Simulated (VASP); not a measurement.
## BeSe in VASP 6.6.1, relaxation

INCAR

```
LASPH = .TRUE.
ISIF = 3
EDIFF = 1E-7
EDIFFG = -5E-3
ISYM = 0
LREAL = .FALSE.
GGA = PE
ISMEAR = -1
ISPIN = 2
IBRION = 2
ENCUT = 600
NSW = 40
LWAVE = .FALSE.
PREC = Accurate
NELM = 67
NBANDS = 11
SIGMA = 0.02
MAGMOM = -3 3
LCHARG = .FALSE.
```

KPOINTS

```
KPOINTS created by Atomic Simulation Environment
0
Gamma
4 4 4
0 0 0
```

POSCAR

```
Be Se
 1.0000000000000000
     0.0000000000000000    2.3923085754000000    2.3923085754000000
     2.3923085754000000    0.0000000000000000    2.3923085754000000
     2.3923085754000000    2.3923085754000000    0.0000000000000000
 Be  Se
   1   1
Cartesian
  0.0000000000000000  0.0000000000000000  0.0000000000000000
  1.1961542877000000  1.1961542877000000  1.1961542877000000
```

The recommended PBE PAW datasets give the neutral cell 8 valence electrons.

Command

```
mpirun -np 1 vasp_std
```

OSZICAR

```
N       E                     dE             d eps       ncg     rms          rms(c)
DAV:   1     0.269314893877E+02    0.26931E+02   -0.41992E+03  1584   0.702E+02
DAV:   2    -0.606366389090E+01   -0.32995E+02   -0.31142E+02  2114   0.129E+02
DAV:   3    -0.734110799023E+01   -0.12774E+01   -0.12752E+01  2025   0.243E+01
DAV:   4    -0.734596477163E+01   -0.48568E-02   -0.48561E-02  1899   0.170E+00
DAV:   5    -0.734597779096E+01   -0.13019E-04   -0.13019E-04  2017   0.887E-02    0.676E+00
DAV:   6    -0.827807065493E+01   -0.93209E+00   -0.39951E+00  1830   0.990E+00    0.290E+00
DAV:   7    -0.821894983506E+01    0.59121E-01   -0.28474E-01  1908   0.350E+00    0.163E+00
DAV:   8    -0.822184115196E+01   -0.28913E-02   -0.61372E-02  1818   0.250E+00    0.755E-01
DAV:   9    -0.822299953599E+01   -0.11584E-02   -0.59119E-03  1812   0.962E-01    0.210E-01
DAV:  10    -0.822314538853E+01   -0.14585E-03   -0.14626E-03  1881   0.238E-01    0.951E-02
...
DAV:   6    -0.879767952362E+01   -0.38595E-07   -0.38101E-08   879   0.132E-03
   4 F= -.87976795E+01 E0= -.87976795E+01  d E =-.574248E+00  mag=    -0.0000
       N       E                     dE             d eps       ncg     rms          rms(c)
DAV:   1    -0.879779946705E+01   -0.11998E-03   -0.18154E-03  1754   0.206E-01    0.549E-02
DAV:   2    -0.879771683649E+01    0.82631E-04   -0.16792E-04  1869   0.594E-02    0.203E-02
DAV:   3    -0.879770460363E+01    0.12233E-04   -0.62850E-05  1758   0.348E-02    0.112E-02
DAV:   4    -0.879770449304E+01    0.11060E-06   -0.15338E-06  1722   0.705E-03    0.621E-03
DAV:   5    -0.879770462905E+01   -0.13601E-06   -0.46030E-07  1724   0.363E-03    0.219E-03
DAV:   6    -0.879770460971E+01    0.19335E-07   -0.69971E-09   804   0.576E-04
   5 F= -.87977046E+01 E0= -.87977046E+01  d E =-.250861E-04  mag=    -0.0000
```

| ionic step | ΔE (meV/atom) | volume (Å³) | largest force (eV/Å) | pressure (GPa) | electronic steps |
| --- | --- | --- | --- | --- | --- |
| 1 | 0.0 | 27.38 | 0.000 | 29.48 | 16 |
| 2 | -249.8 | 38.63 | 0.000 | -6.08 | 11 |
| 3 | -287.1 | 34.90 | 0.000 | 0.22 | 10 |
| 4 | -287.1 | 35.06 | 0.000 | -0.13 | 6 |
| 5 | -287.1 | 34.99 | 0.000 | 0.02 | 6 |

It converged. Results: relaxed cell vector lengths 3.671, 3.671, 3.671 Å; relaxed cell volume 34.99 Å³; magnetic moment of the cell 0.00 μB.

These settings aren't sound, so the numbers aren't properties of the crystal. The volume moved far on the plane waves of the start cell, so a restart from CONTCAR is due.

On sound settings the PBE relaxation ends at 34.78 Å³.

The run took about 1.9 min on one core of a shared host (Intel Xeon Platinum 8488C) and held 0.19 GiB at most.
